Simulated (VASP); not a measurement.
# MgHF: constrained RPA: how the levels kept from screening move one pair's Coulomb integrals

MgHF, molecule in box, 3 atoms in the cell. PBE, constrained RPA for the effective Coulomb interaction; PAW potentials F_GW, Mg_GW, H_GW (PBE set).

Room added around the molecule (Å): 8; Target states: HOMO and LUMO; Empty bands asked for: 289; Cutoff of the response function (eV): 80.

## Input

INCAR.step1:
```
SYSTEM = MgHF
ENCUT = 490 ; PREC = Accurate
ISMEAR = -1 ; SIGMA = 0.02
LASPH = .TRUE. ; EDIFF = 1E-7
GGA = PE ; ALGO = Normal
NELM = 150 ; LWAVE = .TRUE.
LCHARG = .FALSE.
```

INCAR.step2, as INCAR.step1 but for:
```
- NELM = 150
+ NELM = 40
+ NELMIN = 12
+ NBANDS = 294
+ LOPTICS = .TRUE.
```

INCAR.step3:
```
SYSTEM = MgHF
ENCUT = 490 ; PREC = Accurate
ISMEAR = -1 ; SIGMA = 0.02
LASPH = .TRUE. ; GGA = PE
ALGO = CRPA ; NBANDS = 296
ENCUTGW = 80 ; PRECFOCK = Fast
LOCALIZED_BASIS = BLOCH ; LWAVE = .FALSE.
LCHARG = .FALSE. ; NTARGET_STATES = 5 6
```

INCAR.step4, as INCAR.step3 but for:
```
+ NCRPA_BANDS = 5 6
```

INCAR.step5 changes the same tag again: NCRPA_BANDS = 3 4 5 6 7 8.

KPOINTS:
```
k-points
0
Gamma
  1 1 1
```

POSCAR:
```
MgHF
1.0
   10.7300000000      0.0000000000      0.0000000000
    0.0000000000      9.6200000000      0.0000000000
    0.0000000000      0.0000000000      9.3300000000
F Mg H
1 1 1
Direct
    0.3727027000      0.5840436600      0.4285905700
    0.5025349500      0.4983264000      0.5014201400
    0.6272973000      0.4159563400      0.5714094300
```

Commands (each step's output is kept before the next begins):
```
cat potpaw_PBE.64/F_GW/POTCAR potpaw_PBE.64/Mg_GW/POTCAR potpaw_PBE.64/H_GW/POTCAR > POTCAR
cp INCAR.step1 INCAR
mpirun -np 4 vasp_std > vasp.out
cp INCAR.step2 INCAR
mpirun -np 4 vasp_std > vasp.out
cp INCAR.step3 INCAR
mpirun -np 4 vasp_std > vasp.out
rm WFULL*.tmp
cp INCAR.step4 INCAR
mpirun -np 4 vasp_std > vasp.out
rm WFULL*.tmp
cp INCAR.step5 INCAR
mpirun -np 4 vasp_std > vasp.out
rm WFULL*.tmp
mpirun -np 4 vasp_std > vasp.out
```

## Result

- Smallest screened Coulomb mean in the table (eV): 7.05
- Largest (eV): 7.45

The same integrals with different levels kept from screening:

| Transitions left out of the screening | Number of target states | Screened Coulomb mean (eV) | Screened exchange between states (eV) | Bare exchange between states (eV) |
|---|---|---|---|---|
| nothing | 2 | 7.05 | 0.52 | 1.16 |
| HOMO and LUMO (bands 5 to 6) | 2 | 7.39 | 0.80 | 1.16 |
| HOMO-2 to LUMO+2 (bands 3 to 8) | 2 | 7.45 | 0.81 | 1.16 |

Target levels:

| Band | Energy (eV) | Occupation |
|---|---|---|
| 5 | -6.80 | 1.00 |
| 6 | -1.48 | 0.00 |

VASP 6.6.1 took 266 s on 4 cores (AMD EPYC 7R13 (Zen 3)), a shared host.
